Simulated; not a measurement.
Level of theory: DFT PBE, scalar-relativistic, plane waves, PAW. All cells share a 420 eV cutoff and Γ-centred k meshes spaced at most about 0.3 Å⁻¹ (2π included). No spin polarisation in the final relaxations.

Temperature and zero-point effects are left out.

Two relaxed structures of BeH2:

1.

```yaml
crystal:
  lattice:
    - [0.00000, 3.25450, 3.25450]
    - [3.25450, 0.00000, 3.25450]
    - [3.25450, 3.25450, 0.00000]
  atoms:
    - { symbol: Be, position: [0.75000, 0.75000, 0.75000] }
    - { symbol: Be, position: [0.50000, 0.50000, 0.50000] }
    - { symbol: H, position: [0.62500, 0.62500, 0.12500] }
    - { symbol: H, position: [0.12500, 0.62500, 0.62500] }
    - { symbol: H, position: [0.62500, 0.62500, 0.62500] }
    - { symbol: H, position: [0.62500, 0.12500, 0.62500] }
```

2.

```yaml
crystal:
  lattice:
    - [4.60061, 0.00000, 0.00000]
    - [-2.30031, 3.98425, 0.00000]
    - [0.00000, 0.00000, 7.52742]
  atoms:
    - { symbol: Be, position: [0.33333, 0.66667, 0.43741] }
    - { symbol: Be, position: [0.66667, 0.33333, 0.93741] }
    - { symbol: Be, position: [0.66667, 0.33333, 0.56259] }
    - { symbol: Be, position: [0.33333, 0.66667, 0.06259] }
    - { symbol: H, position: [0.00000, 0.50000, 0.50000] }
    - { symbol: H, position: [0.50000, 0.50000, 0.50000] }
    - { symbol: H, position: [0.50000, 0.00000, 0.50000] }
    - { symbol: H, position: [0.33333, 0.66667, 0.25000] }
    - { symbol: H, position: [0.66667, 0.33333, 0.75000] }
    - { symbol: H, position: [0.50000, 0.00000, 0.00000] }
    - { symbol: H, position: [0.50000, 0.50000, 0.00000] }
    - { symbol: H, position: [0.00000, 0.50000, 0.00000] }
```

Question: Which is lower in energy, and by how much?

Answer: They are level within the accuracy (under 1 meV/atom apart). Cell 1 has the beta-cristobalite type, space group Fd-3m (No. 227), 11.5 Å³/atom and a gap of 6.72 eV on its mesh; cell 2 has space group P6_3/mmc (No. 194), 11.5 Å³/atom and a gap of 6.54 eV. Counting H atoms around Be (those within 1.25 times the shortest such distance or 1.15 times the sum of covalent radii), cell 1 and cell 2 both have Be 4. Both come from invented guesses. A third cell relaxed alike, in Cc, lies 51 meV/atom below the lower of the two; the Fd-3m cell fell into it when its atoms were moved at random. The part of the Crystallography Open Database at hand lists BeH2 in space group No. 72, which no cell shown has.

Kohn–Sham gaps at this level usually fall short of measured ones. With hydrogen, zero-point motion can shift such differences by 10 meV/atom or more. Cells relaxed within their symmetry can be saddle points; a later kick test found a lower structure for BeH2 Fd-3m.

Timing: 3 of the runs behind this (PBE cell relaxation; inputs of 6 to 12 atoms) took 1.7 to 24 s of wall time each, on one thread of Arm Neoverse V2. Launch command: `dft run input.yaml --threads 1 --pin off --max-ram 2560MiB --backend cpu --events-out ev --progress --plain --runs-dir out`. The hosts were shared, and the program was a development build.
